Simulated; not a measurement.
Theory: DFT PBE, scalar-relativistic, plane waves, PAW. Settings: cutoff 420 eV, Γ-centred meshes spaced at most about 0.3 Å⁻¹, and about 0.25 Å⁻¹ or finer for metals (2π included), Gaussian smearing. No spin polarisation.

These are static total energies at zero pressure.

Two forms of Te4O were relaxed alike.

A. Space group Cmmm (No. 65), orthorhombic, a = 6.298 Å, b = 6.357 Å, c = 6.770 Å. Around Te lies 1 O at 2.40 Å; O is surrounded by 4 Te at 2.40 Å.

B. Space group P4/nmm (No. 129), tetragonal, a = 3.949 Å, c = 18.605 Å. Te on its first site is surrounded by 4 O at 2.36 Å and 4 Te at 3.21 Å; Te on its second site is surrounded by 4 Te at 3.21 Å and 4 O at 3.48 Å; Te on its third site has 4 Te at 2.97 Å; Te on its fourth site has 4 Te at 2.97 Å; O has 4 Te at 2.36 Å, 4 O at 2.79 Å and 4 Te at 3.48 Å.

**Question.** Which is lower in energy, and by how much?

**Answer.** B is lower, by 74 meV/atom. A has space group Cmmm (No. 65), 27.1 Å³/atom and no gap on its mesh; B has space group P4/nmm (No. 129), 29.0 Å³/atom and no gap. B holds Te–Te nets (shortest 2.97 Å); in A the shortest Te–Te distance is 3.09 Å, near bonding range too. Both come from invented guesses. The lowest form computed isn't among them: it has space group P4/mmm (No. 123), 28.5 Å³/atom and lies 85 meV/atom below the best shown.

No dispersion correction is applied, so the spacing and binding between layers, chains or molecules are poorly described (P4/nmm), and this can change margins and order among such cells. Spin–orbit coupling, which can matter for Te, is left out. Cells relaxed within their symmetry can be saddle points. Some types were kept out of the candidates beforehand, so the set may lack a known form.
